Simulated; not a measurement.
input.yaml

```yaml
crystal:
  lattice:
    - [2.2521736835, 0.0, 0.0]
    - [0.0, 2.2521736835, 0.0]
    - [0.0, 0.0, 2.2521736835]
  atoms:
    - { symbol: Co, position: [0.0, 0.0, 0.0] }
hamiltonian:
  xc: r2scan
  pseudopotentials:
    kind: paw_fr
    paw:
      Co: "pseudopotentials/Co.paw"
basis:
  ecutwfc: 500
  fft_grid_basis: typed
kpoints:
  mp_grid: { grid: [14, 14, 14], shift: [0, 0, 0] }
magnetization:
  noncollinear: true
  spin_orbit: true
scf:
  occupations: { method: fermi_dirac, width: 0.1 }
output:
  write_density: true
  write_potential: true
  elf: true
  volumetric_format: npy
```

Output

```
Engine: dft, x86_64-unknown-linux-gnu
Pseudopotentials: kind: paw_fr
Pseudopotential: Co, paw_fr, valence charge 17, recommended cutoff 500 eV (meta_gga) 
Functional definition: r2SCAN
  parameter k0 = 0.174
  parameter k1 = 0.065
  parameter a1 = 4.9479
  exchange = r2scan_x(k0 = k0, k1 = k1, a1 = a1)
  correlation = r2scan_c
non-collinear run that drives no moment, with spin-orbit: no starting moment large enough to seed its density (crystal.atoms[].spin), no starting occupations that ask for one, no magnetisation constraint and no magnetic field, so the semilocal B_xc is pinned to zero
Crystal: 1 atoms, lattice volume = 11.424 Å³
Basis set: ecut = 500 eV, 257 PW (Γ), exchange–correlation on 72×72×72 points (64 copies of the dense FFT grid, shifted against one another)
Bands: 26, of which v1, the nominal top of the filled ones, is band 17 counted from 1 (16 counted from 0)
Symmetry: 48 space group operations + 48 with time reversal
Magnetic group: BNS 221.93 (UNI 1595), of the structure as read, at distance tolerance 2.3e-5 Å
k-points: 120 of 2744
Projection manifold: j_resolved (fully-relativistic pseudo-atomic orbitals)
Non-local potential: Co, projectors of the file, l = 0: 3, l = 1: 4, l = 2: 6, l = 3: 2
PAW form: soft (Blöchl's): semilocal exchange-correlation on the pseudo side does not see the compensation charge
PAW frozen core: Co, regenerated for the run's functional (the file was generated under x = pbe(κ = 0.804, μ = 0.2195149727645171), c = pbe(β = 0.06672455060314922))
PAW one-centre angular grid: Co, 590 points (default); XC on 224 Gauss nodes
Initial density: superposition of atomic densities (chi_scale 0.1, normalization cell)
Initial wavefunctions: pseudopotential atomic-orbital guess
Functional: x = r2scan, c = r2scan; τ floored in thin density (d = 2e-4 eV/Å³)
iter 1 solved again at ethr=4.55e-4 eV; its pass at ethr=3.10e-3 eV (dr2=7.73e-2 eV) is discarded
SCF iter   1: F=—  HF=-5128.714451 eV  |F-HF|=—  |Δ(HF+E_count)|=         —  Δρ=2.78e-2  dr2=7.44e-2  dr2_τ=6.20e-3  dr2_m=0.00e0 (ungated)  ethr=4.55e-4  |M|=0.00e0 ∫|m|=0.00e0 μB  |m|>n=0.0e0 m-floor=0.0e0 τ_xc=0.0e0  β_m=0.30  ⟨swp⟩=1.6  Hψ=9984  notcnv=0
SCF iter   2: F=—  HF=-5128.770407 eV  |F-HF|=—  |Δ(HF+E_count)|=   5.60e-2  Δρ=1.79e-2  dr2=3.54e-2  dr2_τ=3.96e-4  dr2_m=0.00e0 (ungated)  ethr=4.38e-4  |M|=0.00e0 ∫|m|=0.00e0 μB  |m|>n=0.0e0 m-floor=0.0e0 τ_xc=0.0e0  β_m=0.58  ⟨swp⟩=2.9  Hψ=2604  notcnv=0
SCF iter   3: F=—  HF=-5128.783250 eV  |F-HF|=—  |Δ(HF+E_count)|=   1.28e-2  Δρ=5.90e-3  dr2=3.93e-3  dr2_τ=2.11e-5  dr2_m=0.00e0 (ungated)  ethr=2.08e-4  |M|=0.00e0 ∫|m|=0.00e0 μB  |m|>n=0.0e0 m-floor=0.0e0 τ_xc=0.0e0  β_m=0.66  ⟨swp⟩=2.0  Hψ=2587  notcnv=0
SCF iter   4: F=—  HF=-5128.784343 eV  |F-HF|=—  |Δ(HF+E_count)|=   1.09e-3  Δρ=5.29e-3  dr2=1.64e-3  dr2_τ=2.19e-6  dr2_m=0.00e0 (ungated)  ethr=2.31e-5  |M|=0.00e0 ∫|m|=0.00e0 μB  |m|>n=0.0e0 m-floor=0.0e0 τ_xc=0.0e0  β_m=0.58  ⟨swp⟩=2.0  Hψ=2066  notcnv=0
SCF iter   5: F=—  HF=-5128.784402 eV  |F-HF|=—  |Δ(HF+E_count)|=   5.96e-5  Δρ=1.85e-3  dr2=1.82e-4  dr2_τ=4.02e-6  dr2_m=0.00e0 (ungated)  ethr=9.65e-6  |M|=0.00e0 ∫|m|=0.00e0 μB  |m|>n=0.0e0 m-floor=0.0e0 τ_xc=0.0e0  β_m=0.79  ⟨swp⟩=2.1  Hψ=2112  notcnv=0
SCF iter   6: F=—  HF=-5128.784493 eV  |F-HF|=—  |Δ(HF+E_count)|=   9.08e-5  Δρ=5.42e-4  dr2=1.92e-5  dr2_τ=7.96e-8  dr2_m=0.00e0 (ungated)  ethr=1.07e-6  |M|=0.00e0 ∫|m|=0.00e0 μB  |m|>n=0.0e0 m-floor=0.0e0 τ_xc=0.0e0  β_m=0.81  ⟨swp⟩=2.5  Hψ=2500  notcnv=0
SCF iter   7: F=—  HF=-5128.784490 eV  |F-HF|=—  |Δ(HF+E_count)|=   2.86e-6  Δρ=3.71e-5  dr2=5.75e-8  dr2_τ=4.50e-9  dr2_m=0.00e0 (ungated)  ethr=5.88e-10  |M|=0.00e0 ∫|m|=0.00e0 μB  |m|>n=0.0e0 m-floor=0.0e0 τ_xc=0.0e0  β_m=0.90  ⟨swp⟩=3.2  Hψ=6719  notcnv=0
SCF iter   8: F=-5128.784490 eV  HF=-5128.784490 eV  |F-HF|=1.70e-9  |Δ(HF+E_count)|=   1.99e-7  Δρ=3.97e-6  dr2=8.24e-10  dr2_τ=3.89e-10  dr2_m=0.00e0 (ungated)  ethr=3.38e-10  |M|=0.00e0 ∫|m|=0.00e0 μB  |m|>n=0.0e0 m-floor=0.0e0 τ_xc=0.0e0  ⟨swp⟩=1.1  Hψ=4331  notcnv=0
SCF 1 converged in 8 iterations: F = -5128.784490 eV  dr2 = 8.24e-10
SCF converged after 8 iterations
Magnetization: |M| = 0.0000 μB,  M = (+0.0000, +0.0000, +0.0000) μB
Absolute magnetization: 0.0000 μB (∫|m|)
  site 0: m = (+0.0000, +0.0000, +0.0000) μB, |m| = 0.0000 μB  (R = 0.93 Å)
Free energy (F): -5128.784490 eV
Harris-Foulkes:  -5128.784490 eV  (|F-HF|=1.70e-9)
Internal energy: -5128.699595 eV  (E = F + TS)
E sigma→0 (E₀):  -5128.742043 eV
Entropy (-TS):   -0.084896 eV (-84.896 meV/atom)
Fermi energy:    17.376630 eV
--- Per-component energies (eV) ---
  E_band       = -283.689178
  E_kinetic    = 457.686416
  E_local      = -3011.944113  (includes V_loc(G=0)·N_el)
  E_nonlocal   = 460.721811
  E_hartree    = 1269.848558
  E_xc         = -157.184558
  E_vxc        = -229.295925  (∫ρ·V_xc dr)
  E_paw        = -1526.196803  (= ΣΔE_a)
  E_vpaw       = -515.260804  (= ΣTr[D̂ρ^β])
  E_aug_tail   = 0.000037  (compensation charges beyond the density's cutoff)
  E_vtau       = 14.707277  (kinetic-family band-sum trace: ∫τ·v_τ [+ j·A + Jᵃ·Aᵃ] dr)
  E_ewald      = -2621.335685
  E_core_change = -0.295258  (= ΣΔE_core)
  E_smearing   = -0.084896  (= −TS)
  E_closure    = 0.000000  (closes the sum)
  Σ components = -5128.784490   (vs F -5128.784490, Δ=0.00e0)
--- Band table (eV; the first three rows and the last of 120) ---
  k-point 0: bands = ["-81.0467", "-81.0467", "-43.8759", "-43.8759", "-42.0286", "-42.0286", "-42.0286", "-42.0286", "8.4914", "8.4914", "13.4212", "13.4212", "13.4212", "13.4212", "17.8587", "17.8587", "17.8587", "17.8587", "17.9886", "17.9886", "38.7809", "38.7809", "39.0270", "39.0270", "39.0270", "39.0270"]
  k-point 1: bands = ["-81.0434", "-81.0434", "-43.8824", "-43.8824", "-42.0448", "-42.0448", "-42.0264", "-42.0264", "8.6632", "8.6632", "13.4497", "13.4497", "13.5124", "13.5124", "17.7795", "17.7795", "17.8222", "17.8222", "17.9515", "17.9515", "36.9374", "36.9374", "39.1019", "39.1019", "39.2618", "39.2618"]
  k-point 2: bands = ["-81.0344", "-81.0344", "-43.9015", "-43.9015", "-42.0893", "-42.0893", "-42.0204", "-42.0204", "9.1652", "9.1652", "13.5305", "13.5305", "13.7759", "13.7759", "17.5626", "17.5626", "17.6346", "17.6346", "17.9384", "17.9384", "33.7587", "33.7587", "39.7853", "39.7853", "39.9477", "39.9477"]
  k-point 119: bands = ["-80.8580", "-80.8580", "-44.2265", "-44.2265", "-42.4121", "-42.4121", "-42.4121", "-42.4121", "13.7610", "13.7610", "13.7610", "13.7610", "13.8496", "13.8496", "18.9819", "18.9819", "18.9819", "18.9819", "30.8790", "30.8790", "31.2665", "31.2665", "31.2665", "31.2665", "31.5300", "31.5300"]
```

Command:

```sh
dft run input.yaml --threads 1 --pin off --max-ram 3584MiB --backend cpu --events-out ev --progress --plain --runs-dir out
```

On 1 thread of Intel(R) Xeon(R) Platinum 8259CL CPU @ 2.50GHz (Skylake/Cascade Lake) (shared host) this took about 30 s of wall time and 30 s of CPU time.
